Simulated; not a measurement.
Input, command and steps of a relaxation.

```yaml
crystal:
  lattice:
    - [4.8196029818, 0.0, 0.0]
    - [0.0, 4.8196029818, 0.0]
    - [0.0, 0.0, 4.8196029818]
  atoms:
    - { symbol: Zn, position: [0.0, 0.0, 0.0] }
    - { symbol: Zn, position: [0.5, 0.5, 0.5] }
    - { symbol: Os, position: [0.0, 0.5, 0.25] }
    - { symbol: Os, position: [0.0, 0.5, 0.75] }
    - { symbol: Os, position: [0.25, 0.0, 0.5] }
    - { symbol: Os, position: [0.75, 0.0, 0.5] }
    - { symbol: Os, position: [0.5, 0.75, 0.0] }
    - { symbol: Os, position: [0.5, 0.25, 0.0] }
basis:
  ecutwfc: 420
kpoints:
  mp_grid: { grid: [4, 4, 4] }
hamiltonian:
  xc: pbe
scf:
  occupations: { method: gaussian, width: 0.1 }
  lower_state_search: "off"
output:
  forces: true
  stress: true
  eigenvalues: true
relax:
  adjacent_minimum: "off"
  f_tol: 0.04
  max_steps: 70
  cell: { stress_tol: 0.4 }
```

```bash
dft run input.yaml --threads 1 --pin off --max-ram 2560MiB --backend cpu --events-out ev --progress --plain --runs-dir out
```

Theory: DFT PBE, scalar-relativistic, plane waves, PAW.

Of 5 frames 5 are shown, positions in Å and forces in eV/Å; the SCF threshold varies from step to step. Steps run on the plane waves of an earlier cell, with a Pulay correction in the pressure. The basis is chosen afresh for the last frame, the zero of the energies, and at times for earlier ones too; energy and pressure step there, also at an unchanged geometry. The mark taken_back stands on steps that the optimiser undid.

```xyz
8
Lattice="4.8196 0.0000 0.0000 0.0000 4.8196 0.0000 0.0000 0.0000 4.8196" Properties=species:S:1:pos:R:3:forces:R:3 pbc="T T T" step=1 free_energy_over_end_meV_per_atom=17.27 pressure_GPa=11.08
Zn    0.0000    0.0000    0.0000    0.0000    0.0000    0.0000
Zn    2.4098    2.4098    2.4098    0.0000    0.0000    0.0000
Os    0.0000    2.4098    1.2049    0.0000    0.0000    0.0000
Os    0.0000    2.4098    3.6147    0.0000    0.0000    0.0000
Os    1.2049    0.0000    2.4098    0.0000    0.0000    0.0000
Os    3.6147    0.0000    2.4098    0.0000    0.0000    0.0000
Os    2.4098    3.6147    0.0000    0.0000    0.0000    0.0000
Os    2.4098    1.2049    0.0000    0.0000    0.0000    0.0000
8
Lattice="4.9473 0.0000 0.0000 0.0000 4.9473 0.0000 0.0000 0.0000 4.9473" Properties=species:S:1:pos:R:3:forces:R:3 pbc="T T T" step=2 free_energy_over_end_meV_per_atom=22.38 pressure_GPa=-10.64 taken_back
Zn    0.0000    0.0000    0.0000    0.0000    0.0000    0.0000
Zn    2.4737    2.4737    2.4737    0.0000    0.0000    0.0000
Os    0.0000    2.4737    1.2368    0.0000    0.0000    0.0000
Os    0.0000    2.4737    3.7105    0.0000    0.0000    0.0000
Os    1.2368    0.0000    2.4737    0.0000    0.0000    0.0000
Os    3.7105    0.0000    2.4737    0.0000    0.0000    0.0000
Os    2.4737    3.7105    0.0000    0.0000    0.0000    0.0000
Os    2.4737    1.2368    0.0000    0.0000    0.0000    0.0000
8
Lattice="4.8831 0.0000 0.0000 0.0000 4.8831 0.0000 0.0000 0.0000 4.8831" Properties=species:S:1:pos:R:3:forces:R:3 pbc="T T T" step=3 free_energy_over_end_meV_per_atom=0.48 pressure_GPa=-0.81
Zn    0.0000    0.0000    0.0000    0.0000    0.0000    0.0000
Zn    2.4415    2.4415    2.4415    0.0000    0.0000    0.0000
Os    0.0000    2.4415    1.2208    0.0000    0.0000    0.0000
Os    0.0000    2.4415    3.6623    0.0000    0.0000    0.0000
Os    1.2208    0.0000    2.4415    0.0000    0.0000    0.0000
Os    3.6623    0.0000    2.4415    0.0000    0.0000    0.0000
Os    2.4415    3.6623    0.0000    0.0000    0.0000    0.0000
Os    2.4415    1.2208    0.0000    0.0000    0.0000    0.0000
8
Lattice="4.8784 0.0000 0.0000 0.0000 4.8784 0.0000 0.0000 0.0000 4.8784" Properties=species:S:1:pos:R:3:forces:R:3 pbc="T T T" step=4 free_energy_over_end_meV_per_atom=0.34 pressure_GPa=-0.01
Zn    0.0000    0.0000    0.0000    0.0000    0.0000    0.0000
Zn    2.4392    2.4392    2.4392    0.0000    0.0000    0.0000
Os    0.0000    2.4392    1.2196    0.0000    0.0000    0.0000
Os    0.0000    2.4392    3.6588    0.0000    0.0000    0.0000
Os    1.2196    0.0000    2.4392    0.0000    0.0000    0.0000
Os    3.6588    0.0000    2.4392    0.0000    0.0000    0.0000
Os    2.4392    3.6588    0.0000    0.0000    0.0000    0.0000
Os    2.4392    1.2196    0.0000    0.0000    0.0000    0.0000
8
Lattice="4.8784 0.0000 0.0000 0.0000 4.8784 0.0000 0.0000 0.0000 4.8784" Properties=species:S:1:pos:R:3:forces:R:3 pbc="T T T" step=5 free_energy_over_end_meV_per_atom=0.00 pressure_GPa=-0.02
Zn    0.0000    0.0000    0.0000    0.0000    0.0000    0.0000
Zn    2.4392    2.4392    2.4392    0.0000    0.0000    0.0000
Os    0.0000    2.4392    1.2196    0.0000    0.0000    0.0000
Os    0.0000    2.4392    3.6588    0.0000    0.0000    0.0000
Os    1.2196    0.0000    2.4392    0.0000    0.0000    0.0000
Os    3.6588    0.0000    2.4392    0.0000    0.0000    0.0000
Os    2.4392    3.6588    0.0000    0.0000    0.0000    0.0000
Os    2.4392    1.2196    0.0000    0.0000    0.0000    0.0000
```

The start puts this composition into another compound's structure type, which needn't suit it. At the end the space group is Pm-3n (tolerance 0.05 Å).

Time: 23 s on 1 thread of Arm Neoverse V2, with other jobs on the host, peak memory 0.41 GiB.

The k mesh is coarse. Spin–orbit coupling is left out, which can shift energies with elements as heavy as these.